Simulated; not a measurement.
An input for a plane-wave PAW code:

```yaml
crystal:
  lattice:
    - [0.0, 3.2269958258, 3.2269958258]
    - [3.2269958258, 0.0, 3.2269958258]
    - [3.2269958258, 3.2269958258, 0.0]
  atoms:
    - { symbol: La, position: [0.5, 0.5, 0.5] }
    - { symbol: Te, position: [0.0, 0.0, 0.0] }
basis:
  ecutwfc: 420
  ecutrho_ratio: 4
kpoints:
  mp_grid: { grid: [6, 6, 6] }
  band_path:
    path:
      - [[0.0, 0.0, 0.0], [0.5, 0.0, 0.5], [0.625, 0.25, 0.625]]
      - [[0.375, 0.375, 0.75], [0.0, 0.0, 0.0], [0.5, 0.5, 0.5], [0.5, 0.25, 0.75], [0.5, 0.0, 0.5]]
    npoints: 4
hamiltonian:
  xc: hse06
scf:
  occupations: { method: gaussian, width: 0.05 }
  n_extra_bands: 8
output:
  forces: true
  stress: true
  eigenvalues: true
  populations: true
  hubbard: { sites: [{ species: La, l: f }] }
  dos: { projected: true, de: 0.02 }
  bader: false
  write_density: true
  write_potential: true
  elf: true
  volumetric_format: npy
```

Launched as:
```sh
dft run input.yaml --threads 4 --pin off --max-ram 8192MiB --backend cpu --events-out ev --progress --plain --runs-dir out
```

The start was a prototype's sites filled with these elements; the Crystallography Open Database holds the compound in this structure.

Output, machine lines left out:

```
La: projections on atomic orbitals take those of the free atom [Kr 4d10] 4f0 5s2 5p6 5d1 6s2, of charge +0.00 (hamiltonian.pseudopotentials.projection_atoms); the dataset's partial waves leave at most 1.9e-5 of an orbital's norm unspanned inside its sphere
scf.n_extra_bands = 8 over 14 filled bands (N_el = 27.0): the run solves 22 bands
Pseudopotentials: kind: paw
Pseudopotential: La, paw, valence charge 11, recommended cutoff 420 eV (normal), La.paw
Pseudopotential: Te, paw, valence charge 16, recommended cutoff 420 eV (normal), Te.paw
Crystal: 2 atoms, lattice volume = 67.209 Å³
Basis set: ecut = 420 eV, 1363 PW (Γ), exchange–correlation on 64×64×64 points (8 copies of the dense FFT grid, shifted against one another)
Bands: 22, of which v1, the nominal top of the filled ones, is band 14 counted from 1 (13 counted from 0)
Symmetry: 48 space group operations
Space group: Fm-3m (ITA 225), of the structure as read, at distance tolerance 4.1e-5 Å
k-points: 16 of 216
Initial density: superposition of atomic densities (neutral atoms: chi_scale 0, normalization atom), corrected by the library's trained network
Initial wavefunctions: pseudopotential atomic-orbital guess
```

```
SCF iter   1: F=—  HF=-13233.249896 eV  |F-HF|=—  |Δ(HF+E_count)|=         —  Δρ=2.62e-3  dr2=4.77e-3
SCF iter   2: F=—  HF=-13233.248734 eV  |F-HF|=—  |Δ(HF+E_count)|=   1.16e-3  Δρ=6.88e-4  dr2=5.09e-4
SCF iter   3: F=—  HF=-13233.248670 eV  |F-HF|=—  |Δ(HF+E_count)|=   6.41e-5  Δρ=3.50e-4  dr2=5.00e-5
SCF iter   4: F=—  HF=-13233.248684 eV  |F-HF|=—  |Δ(HF+E_count)|=   1.38e-5  Δρ=1.48e-4  dr2=7.63e-6
SCF iter   5: F=—  HF=-13233.248692 eV  |F-HF|=—  |Δ(HF+E_count)|=   8.61e-6  Δρ=3.68e-5  dr2=8.90e-7
SCF iter   6: F=—  HF=-13233.248693 eV  |F-HF|=—  |Δ(HF+E_count)|=   4.53e-7  Δρ=5.25e-6  dr2=1.40e-8
SCF iter   7: F=—  HF=-13233.248693 eV  |F-HF|=—  |Δ(HF+E_count)|=   2.89e-8  Δρ=1.24e-6  dr2=2.00e-9
SCF iter   8: F=-13233.248693 eV  HF=-13233.248693 eV  |F-HF|=4.07e-10  |Δ(HF+E_count)|=  4.31e-10  Δρ=5.33e-7  dr2=4.74e-10
SCF 1 converged in 8 iterations: F = -13233.248693 eV  dr2 = 4.74e-10
SCF iter   1: F=—  HF=-13242.493917 eV  |F-HF|=—  |Δ(HF+E_count)|=         —  Δρ=7.73e-3  dr2=8.33e-2
...
SCF 2 stopped early in 7 iterations: F = -13242.467273 eV  dr2 = 4.52e-7
SCF iter   1: F=—  HF=-13242.466852 eV  |F-HF|=—  |Δ(HF+E_count)|=         —  Δρ=2.72e-5  dr2=8.71e-7
SCF iter   2: F=—  HF=-13242.466852 eV  |F-HF|=—  |Δ(HF+E_count)|=   2.46e-7  Δρ=9.03e-6  dr2=5.57e-8
SCF iter   3: F=-13242.466852 eV  HF=-13242.466852 eV  |F-HF|=1.65e-9  |Δ(HF+E_count)|=   9.14e-9  Δρ=3.65e-6  dr2=7.02e-9
```

```
SCF 3 converged in 3 iterations: F = -13242.466852 eV  dr2 = 7.02e-9
NSCF: frozen V_eff on 26 k-points
hybrid SCF converged: 2 outer / 10 inner (+8 warm-up), last move |dexx| = 4.89e-7 eV, tail = 2.02e-8 eV
Free energy (F): -13242.466852 eV
Frozen-core exchange: fock
E sigma→0 (E₀):  -13242.466436 eV
Entropy (-TS):   -0.000832 eV (-0.416 meV/atom)
Fermi energy:    11.736412 eV
--- Per-component energies (eV) ---
  E_band       = -331.815061
  E_kinetic    = 372.764595
  E_local      = -1635.848833  (includes V_loc(G=0)·N_el)
  E_nonlocal   = -217.504906
  E_hartree    = 947.292998
  E_xc         = -213.774381
  E_vxc        = -203.480459  (∫ρ·V_xc dr)
  E_paw        = -10071.803199  (= ΣΔE_a)
  E_vpaw       = -408.154390  (= ΣTr[D̂ρ^β])
  E_aug_tail   = -0.000207  (compensation charges beyond the density's cutoff)
  E_ewald      = -2356.153381
  E_core_change = -0.350772  (= ΣΔE_core)
  E_smearing   = -0.000832  (= −TS)
--- Forces (eV/Å), atoms counted from 1 ---
  atom   1  La     0.00000000     0.00000000     0.00000000
  atom   2  Te     0.00000000     0.00000000     0.00000000
--- Stress (GPa, compression-positive) ---
        0.003612       0.000000       0.000000
        0.000000       0.003612       0.000000
        0.000000       0.000000       0.003612
  P = ⅓ Tr σ = 0.0036 GPa (0.036 kbar)
--- Löwdin populations: 2 sites ---
  site symbol       q [e]
     0     La     10.8478
     1     Te     16.0823
--- Occupation matrices: 1 shell (Löwdin-built; ε = 2.00e-2, provisional) ---
  La0 f_4F -      Tr n = 0.0695  λ = 0.005 0.007 0.007 0.007 0.015 0.015 0.015
```

In short (HSE06): pressure 0.0 GPa, gap on the mesh zero (metallic).

Run time: 2.6 min on 4 threads of Arm Neoverse V2 (shared host), peak memory 2.1 GiB.

Spin–orbit coupling, which matters for such heavy elements, is left out. The cell is a metal with an odd number of electrons, and spin polarisation wasn't tried. Pressures of hybrids are less tightly converged. For a metal under a hybrid functional this mesh is coarse.
